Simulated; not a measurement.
## Calculated ¹⁷O NMR of the central transition for CaRh₂O₄

Cell: a COD entry, its atoms then relaxed with PBE in this cell.

```cif
data_CaRh2O4
_symmetry_space_group_name_H-M 'Pnma'
_symmetry_Int_Tables_number 62
_cell_length_a 9.0354
_cell_length_b 3.0340
_cell_length_c 10.7062
_cell_angle_alpha 90.000
_cell_angle_beta 90.000
_cell_angle_gamma 90.000
loop_
_atom_site_label
_atom_site_type_symbol
_atom_site_symmetry_multiplicity
_atom_site_Wyckoff_symbol
_atom_site_fract_x
_atom_site_fract_y
_atom_site_fract_z
Ca Ca 4 c 0.2350 0.2500 0.3387
Rh5 Rh 4 c 0.0919 0.2500 0.5983
Rh9 Rh 4 c 0.0532 0.2500 0.1165
O13 O 4 c 0.3056 0.2500 0.6682
O17 O 4 c 0.3815 0.2500 0.9700
O21 O 4 c 0.4556 0.2500 0.2139
O25 O 4 c 0.0906 0.2500 0.9273
```

One atom of each set is listed.

Level of theory: DFT, r2SCAN, plane waves and PAW, scalar-relativistic, 500 eV cutoff, Γ-centred 3×7×2 k-points, Fermi–Dirac smearing 0.02 eV.

¹⁷O has I = 5/2 and Q = -25.58 mb (Pyykkö 2018); at 21.1 T its Larmor frequency is ν₀ = 121.8 MHz. Only the quadrupole interaction is simulated: positions count from each site's isotropic chemical shift, and J coupling is left out, as are shift anisotropy and dipolar coupling, which fast spinning averages.

Task: What does the ¹⁷O spectrum (fast magic-angle spinning) show for each site?

Result: 

```csv
site,first shell,C_Q (MHz),η,P_Q (MHz),δ_QIS (ppm),breadth (kHz)
O13,"3 Rh at 2.06–2.07 Å, 2 Ca at 2.40 Å",4.42,0.40,4.53,-8.30,2.34
O17,"3 Rh at 2.04–2.06 Å, 2 Ca at 2.32 Å",2.61,0.47,2.70,-2.95,0.834
O21,"3 Rh at 2.00–2.02 Å, 1 Ca at 2.40 Å; also 1 Ca at 2.59 Å",7.85,0.32,7.99,-25.8,7.22
O25,"3 Rh at 2.05 Å, 2 Ca at 2.38 Å",2.39,0.16,2.40,-2.34,0.637
```

δ_QIS = −(ν_Q²/30ν₀²)[I(I+1) − 3/4](1 + η²/3) × 10⁶ ppm with ν_Q = 3|C_Q|/[2I(2I−1)]; it falls as 1/B₀² in ppm, and the breadth as 1/B₀ in kHz.

At this cell the r2SCAN pressure is 7 GPa (principal stresses up to 12 GPa in size), so with r2SCAN the cell would grow if it were relaxed. Without spin–orbit coupling (the program notes it for Rh) the gradients can shift by some per cent, and by up to a factor of two, as the program warns.

Run time: the run behind this (28 atoms in its input) took 2.7 min of wall time on one thread of Arm Neoverse V1, with a peak memory of 1.5 GiB. Command: `dft run input.yaml --threads 1 --pin off --max-ram 3072MiB --backend cpu --events-out ev --progress --plain --runs-dir out`. The host was shared, and the program was a development build.
